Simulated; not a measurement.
Method: DFT PBE, scalar-relativistic, plane waves, PAW. Settings: cutoff 420 eV, Γ-centred meshes spaced at most about 0.3 Å⁻¹, and about 0.25 Å⁻¹ or finer for metals (2π included), Gaussian smearing. No spin polarisation.

These are static total energies at zero pressure.

Two forms of AlB2Sb3 were relaxed alike.

1.

Space group Cmc2_1 (No. 36). a = 11.839 Å, b = 6.828 Å, c = 6.454 Å, α = 90.00°, β = 90.00°, γ = 90.00°
| atom | site | symmetry | x | y | z |
| --- | --- | --- | --- | --- | --- |
| Al | 4a | m.. | 0.0000 | 0.8340 | 0.5005 |
| B | 8b | 1 | 0.6728 | 0.8459 | 0.5008 |
| Sb | 8b | 1 | 0.8143 | 0.6554 | 0.6403 |
| Sb | 4a | m.. | 0.0000 | 0.2152 | 0.5923 |

2.

Space group P6_3mc (No. 186). a = 3.900 Å, b = 3.900 Å, c = 19.930 Å, α = 90.00°, β = 90.00°, γ = 120.00°
```
atom  site  symmetry       x       y       z
  Al    2b       3m.  0.6667  0.3333  0.8363
   B    2b       3m.  0.6667  0.3333  0.1599
   B    2b       3m.  0.6667  0.3333  0.5081
  Sb    2b       3m.  0.6667  0.3333  0.2754
  Sb    2b       3m.  0.6667  0.3333  0.6240
  Sb    2b       3m.  0.6667  0.3333  0.9714
```

Question: Which form is favoured at zero pressure, and by what margin per atom?

Answer: Cell 1 is lower, by 84 meV/atom. Cell 1 has Al and B ordered on wurtzite sites, space group Cmc2_1 (No. 36), 21.7 Å³/atom and a gap of 0.60 eV on its mesh; cell 2 has Al and B ordered on wurtzite sites, space group P6_3mc (No. 186), 21.9 Å³/atom and no gap. Counting Sb atoms around Al and B (those within 1.25 times the shortest such distance or 1.15 times the sum of covalent radii, 1.27 where that leaves under three), cell 1 and cell 2 both have Al 4, B 4. Even the lower one lies +0.28 eV/atom against the reference forms of the elements (uncorrected), so neither is stable at this level. Both come from invented guesses.

Spin–orbit coupling, which can matter for Sb, is left out. Kohn–Sham gaps at this level usually fall short of measured ones. The missing spin–orbit coupling can work the other way here. Cells relaxed within their symmetry can be saddle points.
